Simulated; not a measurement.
Computed with DFT PBE, scalar-relativistic, plane waves, PAW. All cells share a 420 eV cutoff and Γ-centred k meshes spaced at most about 0.3 Å⁻¹ (2π included). No spin polarisation in the final relaxations.

Temperature and zero-point effects are left out. All come from trial cells, and lower structures may exist.

**Question.** These unrelaxed guesses for MgZn5S6 are each relaxed within their symmetry. Order them by the energy at which they end, lowest first.
A.

```cif
data_structure
_symmetry_space_group_name_H-M 'P-3m1'
_symmetry_Int_Tables_number 164
_cell_length_a 3.7953
_cell_length_b 3.7953
_cell_length_c 18.5931
_cell_angle_alpha 90.000
_cell_angle_beta 90.000
_cell_angle_gamma 120.000
_cell_volume 231.94
loop_
_atom_site_label
_atom_site_type_symbol
_atom_site_symmetry_multiplicity
_atom_site_Wyckoff_symbol
_atom_site_fract_x
_atom_site_fract_y
_atom_site_fract_z
_atom_site_occupancy
Mg1 Mg 1 a 0.00000 0.00000 0.00000 1
Zn1 Zn 2 d 0.66667 0.33333 0.66667 1
Zn2 Zn 1 b 0.00000 0.00000 0.50000 1
Zn3 Zn 2 d 0.66667 0.33333 0.16667 1
S1 S 2 d 0.33333 0.66667 0.58333 1
S2 S 2 c 0.00000 0.00000 0.25000 1
S3 S 2 d 0.33333 0.66667 0.08333 1
```

B.

```cif
data_structure
_symmetry_space_group_name_H-M 'P31m'
_symmetry_Int_Tables_number 157
_cell_length_a 6.5699
_cell_length_b 6.5699
_cell_length_c 6.2048
_cell_angle_alpha 90.000
_cell_angle_beta 90.000
_cell_angle_gamma 120.000
_cell_volume 231.94
loop_
_atom_site_label
_atom_site_type_symbol
_atom_site_symmetry_multiplicity
_atom_site_Wyckoff_symbol
_atom_site_fract_x
_atom_site_fract_y
_atom_site_fract_z
_atom_site_occupancy
Mg1 Mg 1 a 0.00000 0.00000 0.50000 1
Zn1 Zn 3 c 0.33333 0.33333 0.00000 1
Zn2 Zn 2 b 0.66667 0.33333 0.50000 1
S1 S 3 c 0.33333 0.33333 0.38500 1
S2 S 2 b 0.66667 0.33333 0.88500 1
S3 S 1 a 0.00000 0.00000 0.88500 1
```

**Answer.** B (ends in P31m, 0 meV/atom), A (ends in P-3m1, 264 meV/atom).

With atoms moved at random, P31m came back. Other cells relaxed within their symmetry can be saddle points. Some structure types and database cells were kept out of the candidates from the start, so a known form may be missing.

Of two of the runs behind this (PBE cell relaxation; inputs of 12 atoms), the shorter took 3.6 min of wall time and the longer 4.8 min, on one thread of Intel Xeon at 2.5 GHz (Skylake/Cascade Lake). Launch command: `dft run input.yaml --threads 1 --pin off --max-ram 2560MiB --backend cpu --events-out ev --progress --plain --runs-dir out`. The hosts were shared, and the program was a development build.
